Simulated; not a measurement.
PdCl₄, all-electron reference calculation

This is PdCl₄ placed on the sites of a small cell holding one bonded unit (a generated, not necessarily known, phase), then sheared and rattled.

PBE on all-electron LAPW: scalar relativity, no spin–orbit coupling, cores by Dirac's equation, point nucleus. Coarse mesh: 1×1×2 (shift 0.0, 0.0, 0.5 mesh steps), σ = 0.15 eV (Fermi–Dirac). In metals such a mesh can move stress, forces and moments by their own size. Spin-restricted. Loosely bonded atoms or small units may carry spin, which this run forbids. Labels count atoms in the order given.

```
Pd Cl
1.0
     0.04131    4.87225    4.66714
     4.69388   -0.04697    4.75542
     4.50785    4.77450    0.13906
Pd Cl
1 4
Direct
  0.05579 0.82687 0.55634
  0.90129 0.17901 0.29094
  0.23106 0.51018 0.40290
  0.71751 0.75153 0.93407
  0.33111 0.87495 0.61425
```

| atom | Fx (eV/Å) | Fy (eV/Å) | Fz (eV/Å) |
| --- | --- | --- | --- |
| Pd1 | 0.079 | -0.034 | 0.047 |
| Cl2 | -0.023 | 0.270 | -0.144 |
| Cl3 | 0.237 | -0.014 | 0.019 |
| Cl4 | -0.218 | -0.064 | 0.159 |
| Cl5 | -0.075 | -0.159 | -0.081 |

Stress (GPa; xx, yy, zz, yz, xz, xy; compression positive): -1.03, -1.42, -1.09, -0.21, -0.26, 0.26.

- Pressure: -1.18 GPa
- Largest force: 0.306 eV/Å
